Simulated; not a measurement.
**CaC2**

Method: PBE, scalar-relativistic; no spin polarisation; PAW, 420 eV, 12×12×12 k-mesh, Gaussian smearing of 0.05 eV; PAW files: the program's generated set soft_2.

```
Ca C
1.0
    -1.94500    1.94500    3.19577
     1.94500   -1.94500    3.19577
     1.94500    1.94500   -3.19577
Ca C
1 2
Direct
  0.00000 0.00000 0.00000
  0.40140 0.40140 0.00000
  0.59860 0.59860 0.00000
```

This is a trial structure; measured cells of the compound in the Crystallography Open Database are in space group P-1.

Path: Γ–X–P–N–Γ–M–S | S0–Γ | X–R | G–M, with Γ = (0.000, 0.000, 0.000), X = (0.000, 0.000, 0.500), P = (0.250, 0.250, 0.250), N = (0.000, 0.500, 0.000), M = (0.500, 0.500, -0.500), S = (0.343, 0.657, -0.343), S0 = (-0.343, 0.343, 0.343), R = (-0.185, 0.185, 0.500), G = (0.500, 0.500, -0.185) in reciprocal vectors of the calculation's cell.

**Question.** Is it a metal or an insulator, and if it has a gap, where are the band edges on this path?

**Answer.** An insulator with a gap of 1.36 eV on the path, the valence band topping between Γ and M and the conduction band bottoming at X; the smallest direct gap is 2.39 eV.

Levels between -6 and 6 eV from the Fermi level at the path's named points:
```tsv
point	below E_F (eV)	above E_F (eV)
Γ	-3.28 -2.96 -1.56 -1.56	2.56 2.56 3.78 4.52 5.24
X	-3.75 -3.29 -2.15 -1.71	0.68 5.22 5.80
P	-4.19 -2.89 -2.89 -1.05	2.72 2.72
N	-4.91 -2.94 -2.39 -1.45	4.21 5.23 5.45 5.64 5.74
M	-5.17 -2.20 -2.20 -0.69	2.67 5.28 5.65
S and S0	-4.76 -3.28 -2.38 -1.06	4.29 4.81 5.47
R and G	-4.36 -3.06 -2.71 -1.28	2.28 5.44 5.46
```

Semilocal functionals underestimate band gaps, commonly by a third or more.

Time and hardware: the PBE single point behind this (3 atoms in its input) took 20 s of wall time on 2 threads of Arm Neoverse V2, with a peak memory of 0.51 GiB. Command: `dft run input.yaml --threads 2 --pin off --max-ram 2662MiB --backend cpu --events-out ev --progress --plain --runs-dir out`. The host was shared, and the program was a development build.
